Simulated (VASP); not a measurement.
Runs of VASP 6.6.1 on ZrH2. All rows change the cell; the cell of one of them follows. The structure is tetragonal, space group P4/mmm (No. 123). The conventional cell has a = 2.853 Å, b = 2.853 Å, c = 3.597 Å, α = 90.00°, β = 90.00°, γ = 90.00°. Zr (site symmetry 4/mmm) is surrounded by 4 H at 2.02 Å. H (site symmetry 4/mmm) is surrounded by 2 H at 1.80 Å and 4 Zr at 2.02 Å. H (site symmetry 4/mmm) has 2 H at 1.80 Å as nearest neighbours. The cell was built by a generator and needn't be a form met in nature.

```tsv
task	cell	k mesh	cutoff (eV)	mesh quality	gap on the mesh (eV)	pressure (GPa)	relaxed volume (Å³/atom)
single point	random cell by space group and Wyckoff sites (P4/mmm, No. 123)	6 × 6 × 6	520	coarse	none	(a)	-
single point	random cell by space group and Wyckoff sites (P4/mmm, No. 123)	6 × 6 × 6	520	not flagged	none	-0.1	-
relaxation of cell and atoms	relaxed from: random cell by space group and Wyckoff sites (P4/mmm, No. 123)	16 × 16 × 14	600	not flagged	none	0.0	9.34
relaxation of cell and atoms	relaxed from: random cell by space group and Wyckoff sites (P4/mmm, No. 123)	6 × 6 × 6	600	coarse	none	0.0	9.40
single point	random cell by space group and Wyckoff sites (P4/mmm, No. 123)	16 × 16 × 14	520	not flagged	none	0.0	-
```

Alike in all rows: level PBE; potentials or basis VASP PAW PBE potentials, release 64 (Zr_sv, H); no spin polarisation; smearing gaussian 0.1 eV.

Q: Estimate the missing entries.

A: (a) 6.9.

Caveats: some runs use coarse meshes.

A k mesh can miss the band edges, and the runs leave out spin-orbit coupling on Zr.

A gap of «none» marks a metal or a gap under the smearing width.

Wall times with 3 atoms in the input: PBE single point (3 runs), 20 s to 2.9 min each; PBE cell relaxation (2 runs), 1.9 to 7.6 min each. They ran on one MPI rank of AMD EPYC 7R13 (Zen 3). Launch command: `mpirun -np 1 vasp_std > vasp.out`. This isn't a like-for-like benchmark. The hosts were shared with other jobs.
